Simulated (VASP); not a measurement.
**BeTe in VASP: convergence with PREC**

Input of the first run (PREC Low); the others differ in this setting and in those tied to it:

The input INCAR:

```
SYSTEM = BeTe
PREC = Low
ENCUT = 520
EDIFF = 1E-6
ISMEAR = 0
SIGMA = 0.02
LREAL = .FALSE.
LASPH = .TRUE.
NELM = 60
ALGO = Normal
ISIF = 2
LWAVE = .FALSE.
LCHARG = .FALSE.
GGA = PE
NBANDS = 11
```

The input KPOINTS:

```
regular mesh
0
G
  6 6 6
  0 0 0
```

Contents of POSCAR:

```
BeTe
1.0
    1.7870000000     -4.7974500000      0.0000000000
    1.7870000000      4.7974500000      0.0000000000
    0.0000000000      0.0000000000      3.5691500000
Be Te
1 1
Direct
    0.5046470000      0.5063370000      0.4954830000
    0.0010080000      0.0002490000     -0.0038760000
```

Potentials or basis: VASP PAW PBE potentials, release 64 (Be, Te).

Command:

```console
$ cat potpaw_PBE.64/Be/POTCAR potpaw_PBE.64/Te/POTCAR > POTCAR
$ mpirun -np 1 vasp_std > vasp.out
```

The cell isn't the ideal one: atoms moved at random, drawn with an rms of 0.02 Å.

The cell was built by a generator and needn't be a form met in nature.

Hardware: 1 thread of Intel(R) Xeon(R) Platinum 8375C CPU @ 2.90GHz (Ice Lake), with other jobs on the host.

| PREC | energy less the tightest run, at zero smearing (meV/atom) | SCF cycles | CPU time (s) | peak memory (GiB) |
| --- | --- | --- | --- | --- |
| Low | -0.06 | 13 | 68 | 0.17 |
| Medium | -0.03 | 13 | 74 | 0.18 |
| Single | -0.01 | 13 | 140 | 0.19 |
| Normal | 0.00 | 13 | 50 | 0.2 |
| High | 0.00 | 13 | 110 | 0.19 |
| Accurate | 0.00 | 13 | 90 | 0.24 |

Against the tightest run, the energy stays within 1 meV/atom from Low on. The tightest run that finished is the yardstick and may itself not be fully converged.

The run has no spin-orbit coupling, so splittings on Te are missing.
